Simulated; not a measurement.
Notes on TiAlSn

```yaml
crystal:
  lattice:
    - [3.90992, 0.18022, -0.12353]
    - [0.18022, 3.81931, 0.08427]
    - [-0.23250, 0.15861, 7.89538]
  atoms:
    - { symbol: Sn, position: [0.23912, 0.27055, 0.24949] }
    - { symbol: Sn, position: [0.75327, 0.73155, 0.73872] }
    - { symbol: Al, position: [0.26540, 0.25025, 0.66719] }
    - { symbol: Al, position: [0.73140, 0.73875, 0.34912] }
    - { symbol: Ti, position: [0.74463, 0.26035, 0.99378] }
    - { symbol: Ti, position: [0.26952, 0.77821, 0.00078] }
```

Level: r2SCAN, no spin polarisation; 500 eV; 5×5×3 (shifted by 0.5, 0, 0 steps) mesh; fermi-dirac occupations (width 0.1 eV); the program, fixed geometry.

Question: Which atom feels the largest force, and which way?

Answer: The largest is on Sn1: 2.00 eV/Å, components (0.41, -0.39, 1.92). It makes 145° with the line to a nearest neighbour, Ti5 at 2.72 Å, pointing away from it.

Question: Is it stable against the elements?

Answer: 0.20 eV an atom against the elements' usual phases (free molecules for gases, crystals otherwise, with no correction for O₂ or N₂), so at this geometry it isn't bound against them. Relaxing would lower it.

Question: Metal or insulator?

Answer: It is a metal, with about 3.4 states/eV a cell as the mean within 0.25 eV of the Fermi level, mostly Ti d (65 %) and Sn p (15 %).

Question: What does the stress say?

Answer: The pressure is 5.3 GPa (compression positive), so with the atoms held at these fractions the cell would first expand; the forces are large, so a full relaxation may end otherwise. The principal stresses -7.3, 4.9, 18.4 GPa differ, so its shape would change too.

Question: Describe some of the short contacts.

Answer: Ti–Ti at 2.59 Å: least valence density 0.34 e/Å³ and ELF 0.35 there. Sn–Ti at 2.65 Å: least valence density 0.31 e/Å³ and ELF 0.21 there. Sn–Al at 2.64 Å is left out, since its least density falls inside a PAW sphere. These are pseudo-fields; inside the PAW spheres they differ from the all-electron ones.

Origin: a cell with some sites substituted, so it need not be a known compound. Caveats: the k mesh is coarse if the cell is a metal; atoms or cell far from equilibrium.

Run time: the run behind this (6 atoms in its input) needed 58 s of wall time on 2 threads (processor not recorded). The program was a development build.
